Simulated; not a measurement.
Theory: DFT PBE, scalar-relativistic, plane waves, PAW. All cells share a 420 eV cutoff and Γ-centred k meshes spaced at most about 0.3 Å⁻¹ (about 0.25 or finer for metals, 2π included). Collinear spin in cells that started with moments and kept them past the coarse steps, no spin elsewhere.

These are static total energies at zero pressure. All come from trial cells, and lower structures may exist.

Question: Which of these relaxed structures of GdLuN2 is the lowest in energy?
A.

```
Gd Lu N
1.0
     3.96979    0.00000    0.00000
    -1.98489    3.43793    0.00000
     0.00000    0.00000    5.71608
Gd Lu N
1 1 2
Direct
  0.00000 0.00000 0.50000
  0.66667 0.33333 0.00000
  0.66667 0.33333 0.62458
  0.66667 0.33333 0.37542
```

B.

```
Gd Lu N
1.0
     3.44963    0.00000    0.00000
     0.00000    3.44963    0.00000
     0.00000    0.00000    4.87805
Gd Lu N
1 1 2
Direct
  0.50000 0.50000 0.50000
  0.00000 0.00000 0.00000
  0.00000 0.00000 0.50000
  0.50000 0.50000 0.00000
```

C.

```
Gd Lu N
1.0
     2.98216    0.00000    0.00000
     0.00000    2.98216    0.00000
     0.00000    0.00000    5.97404
Gd Lu N
1 1 2
Direct
  0.00000 0.00000 0.00000
  0.00000 0.00000 0.50000
  0.50000 0.50000 0.25878
  0.50000 0.50000 0.74122
```

D.

```
Gd Lu N
1.0
     3.39078    0.00000    0.00000
    -1.69539    2.93651    0.00000
     0.00000    0.00000    5.97171
Gd Lu N
1 1 2
Direct
  0.00000 0.00000 0.50000
  0.00000 0.00000 0.00000
  0.66667 0.33333 0.75887
  0.33333 0.66667 0.24113
```

Answer: B. It has Gd and Lu ordered on rock salt sites, space group P4/mmm (No. 123); the next, D, with space group P-3m1 (No. 164), lies 0.33 eV/atom higher. Largest moments: B 6.8 μB, D 6.8 μB, A 6.8 μB, C 6.8 μB. Counting N atoms around Gd and Lu (those within 1.25 times the shortest such distance or 1.15 times the sum of covalent radii), the lowest and the next both have Gd 6, Lu 6.

The 4f shell of Gd is treated without a Hubbard U, which places its levels poorly. The magnetic state reached may not be the lowest. Cells relaxed within their symmetry can be saddle points. Some structure types and database cells were kept out of the candidates from the start, so a known form may be missing.

Run times: 4 of the runs behind this (PBE cell relaxation; inputs of 4 atoms) took 3.7 to 5 min of wall time each, on one thread of Arm Neoverse V2. Launch command: `dft run input.yaml --threads 1 --pin off --max-ram 2560MiB --backend cpu --events-out ev --progress --plain --runs-dir out`. The hosts were shared, so the times are rough. The program was a development build.
